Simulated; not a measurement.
**Rocksalt alloy of MgO and CdO (2 of 32 Mg sites exchanged), 64 atoms**

PAW, plane waves. PBEsol relaxation of volume and atoms (shape held) at the single k point (¼, ¼, ¼) without its symmetry partners; single points on the relaxed atoms at the Γ point alone, onto which points of the small cell's zone fold. Arrangement: clustered. No spin–orbit coupling unless named.

Relaxed structure:

```xyz
64
Lattice="8.5091 0.0000 0.0000 0.0000 8.5091 0.0000 0.0000 0.0000 8.5091" Properties=species:S:1:pos:R:3 pbc="T T T"
O     2.1212    8.4995    8.4020
O     2.1246    8.5027    4.3659
O     2.1257    4.2525    8.4977
O     2.1255    4.2530    4.2698
O     6.3833    8.5039    8.4976
O     6.3839    8.5037    4.2698
O     6.3857    4.2548    8.5087
O     6.3866    4.2557    4.2582
O     0.0032    2.1232    8.4976
O     0.0031    2.1236    4.2698
O     0.0042    6.3825    8.4015
O     0.0076    6.3857    4.3655
O     4.2512    2.1204    0.0002
O     4.2522    2.1213    4.2587
O     4.2539    6.3815    8.4977
O     4.2546    6.3813    4.2698
O     8.3867    0.1203    2.1289
O     8.4929    0.0140    6.3837
O     8.4958    4.1462    2.1278
O     8.5057    4.2378    6.3833
O     4.3608    0.0111    2.1306
O     4.2692    0.0013    6.3842
O     4.2724    4.2345    2.1292
O     4.2603    4.2467    6.3837
O     2.1420    2.2299    2.1306
O     2.1321    2.1383    6.3841
O     2.2511    6.2559    2.1294
O     2.1449    6.3621    6.3838
O     6.3654    2.1416    2.1292
O     6.3776    2.1294    6.3837
O     6.2771    6.3649    2.1278
O     6.3686    6.3748    6.3833
Mg    8.4894    0.0170    8.4719
Mg    8.4900    0.0176    4.2956
Mg    8.5085    4.2342    8.4919
Mg    0.0000    4.2344    4.2752
Mg    4.2725    8.5070    8.4922
Mg    4.2729    8.5075    4.2756
Mg    4.2575    4.2492    0.0001
Mg    4.2578    4.2495    4.2583
Mg    2.1287    2.1417    8.4922
Mg    2.1293    2.1420    4.2756
Mg    2.1478    6.3585    8.4718
Mg    2.1485    6.3591    4.2956
Mg    6.3801    2.1267    0.0001
Mg    6.3804    2.1269    4.2583
Mg    6.3650    6.3777    8.4919
Mg    6.3653    6.3782    4.2753
Mg    2.1292    8.5074    6.3839
Mg    2.1475    4.2354    2.1292
Mg    2.1302    4.2486    6.3837
Mg    6.3663    0.0167    2.1292
Mg    6.3795    8.5084    6.3837
Mg    6.3671    4.2363    2.1288
Mg    6.3815    4.2506    6.3836
Mg    8.4904    2.1407    2.1292
Mg    8.5076    2.1275    6.3838
Mg    8.5086    6.3777    6.3835
Mg    4.2707    2.1398    2.1296
Mg    4.2564    2.1255    6.3839
Mg    4.2715    6.3595    2.1293
Mg    4.2584    6.3768    6.3838
Cd    2.1316    0.0007    2.1294
Cd    8.5063    6.3754    2.1290
```

Q: What are the mean bond lengths by pair (pairs within 1.2 times the sum of covalent radii, less contacts 15 % beyond the pair's median; cation–cation pairs of compounds aside; long ionic contacts are cut short by that bound)?

A: Cd–O 2.241 ± 0.012 Å (standard deviation, 12 bonds); Mg–O 2.120 ± 0.033 Å (standard deviation, 180 bonds).

Q: What gap lies between the top filled and the lowest empty level in the single points?

A: HSE06 5.65 eV (4.8 min on 7 threads of Neoverse-V2).
